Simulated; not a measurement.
All numbers below come from an electronic-structure code, DFT PBE, scalar-relativistic, plane waves, PAW. Settings: cutoff 420 eV, Γ-centred meshes spaced at most about 0.3 Å⁻¹, and about 0.25 Å⁻¹ or finer for metals (2π included), Gaussian smearing. No spin polarisation.

Each guess is relaxed in cell and atoms at zero pressure, on a coarse mesh first where it starts far from rest and then on a converged one. The steps can't lower the symmetry of the start, but it can rise. Energies are static (0 K, no zero-point motion).

Two unrelaxed guesses for BeCd4Te:

A.

Space group P-6m2 (No. 187). a = 5.832 Å, b = 5.832 Å, c = 4.730 Å, α = 90.00°, β = 90.00°, γ = 120.00°
```tsv
atom	site	symmetry	x	y	z
Be	1a	-6m2	0.0000	0.0000	0.0000
Cd	1c	-6m2	0.3333	0.6667	0.0000
Cd	3k	mm2	0.6705	0.8353	0.5000
Te	1e	-6m2	0.6667	0.3333	0.0000
```

B.

Space group F-43m (No. 216). a = 8.302 Å, b = 8.302 Å, c = 8.302 Å, α = 90.00°, β = 90.00°, γ = 90.00°
| atom | site | symmetry | x | y | z |
| --- | --- | --- | --- | --- | --- |
| Be | 4c | -43m | 0.2500 | 0.2500 | 0.2500 |
| Cd | 16e | .3m | 0.8751 | 0.3751 | 0.1249 |
| Te | 4a | -43m | 0.0000 | 0.0000 | 0.0000 |

**Question.** Do they relax into the same structure? If not, which is lower?

**Answer.** No. A ends lower, by 136 meV/atom. A: P-6m2 at 23.2 Å³/atom → P-6m2 at 23.6 Å³/atom; B: F-43m at 23.8 Å³/atom → F-43m at 23.9 Å³/atom. The shortest distance is 2.77 Å (Be–Cd) in the end of A and 2.92 Å (Cd–Cd) in the end of B. End of A. Conventional cell: a = 6.082 Å, c = 4.414 Å. Be is surrounded by 6 Cd at 2.77 Å, 3 Cd at 3.51 Å and 3 Te at 3.51 Å; Cd on a site of symmetry -6m2 is surrounded by 6 Cd at 2.88 Å, 3 Te at 3.51 Å and 3 Be at 3.51 Å; Te is surrounded by 3 Cd at 3.51 Å, 3 Be at 3.51 Å and 12 Cd at 3.76 Å; 1 more site not described. End of B. Conventional cell: a = 8.304 Å. Around Be lie 12 Cd at 3.44 Å and 4 Te at 3.60 Å (long against the sum of covalent radii); Cd is surrounded by 6 Cd at 2.92–2.95 Å, 3 Be at 3.44 Å and 3 Te at 3.44 Å; around Te lie 12 Cd at 3.44 Å and 4 Be at 3.60 Å.

Ends held by symmetry can be saddle points. Neither end is the lowest form computed: that has space group P4/nmm (No. 129) and lies 0.35 eV/atom below the better end. Even the lowest of the cells shown lies +0.37 eV/atom against the elements. These runs have no spin–orbit coupling, which can matter for Te. Some types were kept out of the candidates beforehand, so the set may lack a known form.
